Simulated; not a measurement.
Polymorphs of WBr₄Cl₂

Level of theory: DFT PBE, scalar-relativistic, plane waves, PAW. All cells share a 420 eV cutoff and Γ-centred k meshes spaced at most about 0.3 Å⁻¹ (about 0.25 or finer for metals, 2π included). No spin polarisation.

The zero of energy is the elements' standard structures at the same level (Cl₂ as a molecule); no fitted shifts are applied. The references include crystalline Br.

Temperature and zero-point effects are left out. The comparison covers the computed candidates alone. For metals, differences of a few meV/atom aren't resolved. Weakly bound directions are ill-defined at this level, which has no dispersion term (P1, I-42m, Cmmm at 38.3 Å³/atom, P2/m), and this can change margins and order among such cells. Spin–orbit coupling, which can matter for W, is left out. Kohn–Sham gaps at this level usually fall short of measured ones. The zero gap of Cmmm at 33.9 Å³/atom, Cmmm at 38.3 Å³/atom, P2/m may come from the functional, which often closes small gaps. The reference form of Br is held partly by dispersion forces, which this level lacks.

Invented guesses were relaxed alike, and ends that match in structure were merged. ΔE counts from the first row. Coordination counts Br or Cl atoms around W (for each partner element, those within 1.25 times its shortest distance or 1.15 times the sum of covalent radii, where it is the nearest in units of that sum or under 1.3). The ends were matched against large subsets of the Crystallography Open Database and the Materials Project, so a missing match doesn't prove that a structure is unreported.

| # | reached from | type and space group | atoms | Å³/atom | coordination | ΔE (meV/atom) | gap on mesh (eV) | in databases |
| --- | --- | --- | --- | --- | --- | --- | --- | --- |
| 1 | FeRh2Se4 type (P1) | P1 (No. 1) | 7 | 38.0 | W 6 | 0 | 1.27 | no match |
| 2 | Cu2HgI4 type (I-42m) | I-42m (No. 121) | 7 | 47.6 | W 4 | 386 | 0.45 | no match |
| 3 | Li2CrCl4 type (C2/m), changed on relaxing | Cmmm (No. 65) | 7 | 33.9 | W 6 | 453 | 0.00 | no match |
| 4 | Li2MnBr4 type (Cmmm) | Cmmm (No. 65) | 7 | 38.3 | W 6 | 478 | 0.00 | no match |
| 5 | CaEr2Te4 type (P2/m) | P2/m (No. 10) | 7 | 34.0 | W 6 | 481 | 0.00 | no match |

The lowest: Space group P1 (No. 1), triclinic, a = 6.955 Å, b = 6.967 Å, c = 7.320 Å, α = 93.7°, β = 116.0°, γ = 117.6°. W has 2 Cl at 2.31 Å and 4 Br at 2.47 Å; Br on its first site has 1 W at 2.47 Å; around Br on its second site lies 1 W at 2.47 Å; Br on its third site is surrounded by 1 W at 2.47 Å; Cl on its first site is surrounded by 1 W at 2.31 Å; 2 more sites not described. Its energy over the elements is −0.629 eV/atom. Whether it is stable depends on the other phases of the system, which aren't compared here. An observed structure of this formula, if there is one, may be missing.

```
W Br Cl
1.0
     6.95527    0.00000    0.00000
    -3.23329    6.17183    0.00000
    -3.20988   -2.21863    6.19345
W Br Cl
1 4 2
Direct
  0.42493 0.14001 0.97745
  0.85392 0.21003 0.20403
  0.27664 0.91459 0.18818
  0.55603 0.49445 0.22551
  0.56719 0.36143 0.76221
  0.29956 0.80808 0.74339
  0.02173 0.07140 0.76422
```

The second: Space group I-42m (No. 121), tetragonal, a = 7.240 Å, c = 12.712 Å. W is surrounded by 4 Br at 2.31 Å; Br is surrounded by 1 W at 2.31 Å and 2 Cl at 3.20 Å; Cl is surrounded by 4 Br at 3.20 Å (long contacts). Counting Br or Cl atoms around W, the first has W 6 and the second has W 4. Cells relaxed within their symmetry can be saddle points. Some types were kept out of the candidates beforehand, so the set may lack a known form.
